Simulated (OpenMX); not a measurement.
## TiP in OpenMX: the effect of dispersion

Crystal: TiP.

```
Ti P
1.0
     2.15385   -1.92905    0.00000
     2.15385    1.92905    0.00000
    -1.97811    0.00000    4.25611
Ti P
1 1
Cartesian
  0.0000 0.0000 0.0000
  -0.9891 0.0000 2.1281
```

The cell was built by a generator and needn't be a form met in nature.

Alike in all runs:

- Program: OpenMX 3.8.5
- Task: single point
- Functional: PBE
- Potentials or basis: OpenMX 2013 PBE set, Ti7.0-s3p2d2, P7.0-s2p2d1f1, grid cutoff 400 Ry
- k mesh: 7 × 7 × 5
- Occupations: fermi-dirac, width 0.05 eV
- Spin: no spin polarisation

```tsv
dispersion	pressure (GPa)
none	?
D3	-6.2
D3(BJ)	-7.3
D4	-5.3
```

Q: What does the run with dispersion none give?

A: Pressure -2.7 GPa.

Caveats: the basis of atomic orbitals isn't converged, which shifts pressures, moduli and gaps; pairwise dispersion overbinds metals, which lowers pressure and volume (some runs).

Cost: 4 timed runs behind this (inputs of 2 atoms) took 2.4 to 2.6 min of wall time each, on one thread of Intel Xeon 6975P-C (Granite Rapids). For example: PBE+D3 single point, 2.4 min; PBE single point, 2.6 min. This isn't a like-for-like benchmark. The hosts were shared with other jobs.
